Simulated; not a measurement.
## CdO, before and after

The guess for CdO was made by a generator: ordered vacancies on the anion sites of rutile (Cmmm, No. 65) (occupants of the shared sites, in ratio, O: 2, vacant: 2). The dimensions are guesses.

start.cif

```cif
data_structure
_symmetry_space_group_name_H-M 'Cmmm'
_symmetry_Int_Tables_number 65
_cell_length_a 7.4321
_cell_length_b 7.4321
_cell_length_c 3.4159
_cell_angle_alpha 90.000
_cell_angle_beta 90.000
_cell_angle_gamma 90.000
_cell_volume 188.68
loop_
_atom_site_label
_atom_site_type_symbol
_atom_site_symmetry_multiplicity
_atom_site_Wyckoff_symbol
_atom_site_fract_x
_atom_site_fract_y
_atom_site_fract_z
_atom_site_occupancy
Cd1 Cd 2 a 0.00000 0.00000 0.00000 1
Cd2 Cd 2 c 0.00000 0.50000 0.50000 1
O1 O 4 g 0.19500 0.50000 0.00000 1
```

Method: DFT PBE, scalar-relativistic, plane waves, PAW. Cutoff 420 eV, Gaussian smearing, Γ-centred meshes. Cell and atoms relax first on a coarse mesh and then on a finer one. In between, the cell is made exact in the group found at 0.06 Å. In metals the finer mesh still leaves noise of several meV/atom or more. The steps can't lower the symmetry of their start. No spin polarisation in the relaxation; trial moments died out in a coarse test.

end.cif

```cif
data_structure
_symmetry_space_group_name_H-M 'Cmmm'
_symmetry_Int_Tables_number 65
_cell_length_a 6.7215
_cell_length_b 7.9235
_cell_length_c 3.4117
_cell_angle_alpha 90.000
_cell_angle_beta 90.000
_cell_angle_gamma 90.000
_cell_volume 181.70
loop_
_atom_site_label
_atom_site_type_symbol
_atom_site_symmetry_multiplicity
_atom_site_Wyckoff_symbol
_atom_site_fract_x
_atom_site_fract_y
_atom_site_fract_z
_atom_site_occupancy
Cd1 Cd 2 a 0.00000 0.00000 0.00000 1
Cd2 Cd 2 c 0.50000 0.00000 0.50000 1
O1 O 4 g 0.70611 0.00000 0.00000 1
```

The symmetry stays Cmmm (No. 65). The volume per atom shrinks by 3.7 %, from 23.6 to 22.7 Å³. The shortest distance goes from 2.24 Å (Cd–O) to 1.98 Å (Cd–O). The energy falls by about 0.22 eV/atom (the start's value is from the coarse mesh). The end is written in a standard setting, so origin, axes and order of atoms can differ from the start's.

For CdO, the volume per atom is 22.7 Å³. The density is 4.7 g/cm³. The formation energy is −0.65 eV/atom. The gap on the 10×10×14 mesh of the 4-atom cell is 0 eV (the bands overlap slightly).

The zero of energy is the elements' standard structures at the same level (O₂ as a molecule); no fitted shifts are applied.

The last run used Gaussian smearing of 0.10 eV. No dispersion correction is applied, so the spacing and binding between layers, chains or molecules are poorly described. The zero gap may come from the functional, which often closes small gaps. Symmetry constrained the relaxation, so the result can be a saddle point. In all, the 3 runs took 3.9 min on 1 thread of Intel(R) Xeon(R) Platinum 8488C (Sapphire Rapids) (shared host). Another cell of CdO relaxed alike, in I-43m, lies 269 meV/atom lower, so this cell isn't the stable form at this level.
